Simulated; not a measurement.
A single-point calculation of CuGaSe2, ordered on the rocksalt lattice (P4/mmm) with 4 atoms a cell with a plane-wave code, at the level r2SCAN. The geometry is the r2SCAN minimum.

```yaml
crystal:
  lattice:
    - [3.7295628207, 0.0, 0.0]
    - [0.0, 3.7295628207, 0.0]
    - [0.0, 0.0, 5.2545477339]
  atoms:
    - { symbol: Cu, position: [0.0, 0.0, 0.0] }
    - { symbol: Se, position: [0.0, 0.0, 0.5] }
    - { symbol: Ga, position: [0.5, 0.5, 0.5] }
    - { symbol: Se, position: [0.5, 0.5, 0.0] }
kpoints:
  mp_grid: { grid: [8, 8, 6] }
  band_path:
    path:
      - [0.0, 0.0, 0.0]
      - [0.0, 0.5, 0.0]
      - [0.5, 0.5, 0.0]
      - [0.0, 0.0, 0.5]
      - [0.0, 0.5, 0.5]
      - [0.5, 0.5, 0.5]
    npoints: 1
hamiltonian:
  xc: r2scan
scf:
  occupations: { method: fermi_dirac, width: 0.02 }
  n_extra_bands: 5
output:
  forces: true
  stress: true
  eigenvalues: true
  write_density: true
  write_potential: true
  elf: true
  volumetric_format: npy
```

The output follows, shortened, with numbered blanks.
```
scf.n_extra_bands = 5 over 32 filled bands (N_el = 64.0): the run solves 37 bands
Functional definition: r2SCAN
Crystal: 4 atoms, lattice volume = 73.089 Å³
Basis set: ecut = 500 eV, 1875 PW (Γ)
Symmetry: 16 space group operations
Space group: P4/mmm (ITA 123)
k-points: 60 of 384
SCF converged after 10 iterations
Free energy (F): -21378.891980 eV
Internal energy: -21378.888282 eV  (E = F + TS)
E sigma→0 (E₀):  -21378.890131 eV
Entropy (-TS):   -0.003698 eV (-0.925 meV/atom)
[1]
--- Stress (GPa, compression-positive) ---
[2]
--- Band table (eV; the first three rows and the last of 60) ---
[3]
```

The rows of the band table are 0: (0, 0, 0) = Γ, 1: (0, 0, 1/6), 2: (0, 0, 1/3), 59: (-1/2, -1/2, -1/2) = A.

Q: What stood in the gaps? They hold the Fermi energy and the band table, the stress.

A:
```
[1]
Fermi energy:    11.129473 eV
[2]
        0.331572       0.000000       0.000000
        0.000000       0.331572       0.000000
        0.000000       0.000000      -0.341044
  P = ⅓ Tr σ = 0.1074 GPa (1.074 kbar)
[3]
  k-point 0: bands = […, 8.7100, 8.7433, 8.7433, 8.9884, 9.8368, 10.0094, 10.0094, 13.1110, 15.6547, 19.6148, …]
  k-point 1: bands = […, 8.7102, 8.7865, 8.7865, 8.8046, 9.8866, 9.8866, 10.0999, 13.8536, 15.7379, 18.5522, …]
  k-point 2: bands = […, 8.7106, 8.9369, 8.9369, 9.5777, 9.5777, 9.5830, 10.7053, 14.8520, 15.9462, 16.6490, …]
  k-point 59: bands = […, 6.7700, 8.8859, 8.8859, 8.9717, 9.1431, 9.3279, 12.4232, 15.2881, 15.6359, 18.4330, …]
```
The trailing digits, and the zero of the energies, depend on the potentials and thresholds.

Command: `dft run input.yaml --threads 2 --pin off --max-ram 2211MiB --backend cpu --events-out ev --progress --plain --runs-dir out`.

Q: What wall time did it need on 2 threads of Arm Neoverse N1, with other jobs on the host, and how much host memory at the peak?

A: About 30 s, with a peak of 0.65 GiB.

All values are calculated for a non-magnetic cell, which may be hypothetical.

The runs are scalar-relativistic, without spin-orbit coupling.

Where bands overlap the cell is a metal at that level, and these k meshes limit energies, forces and stress.
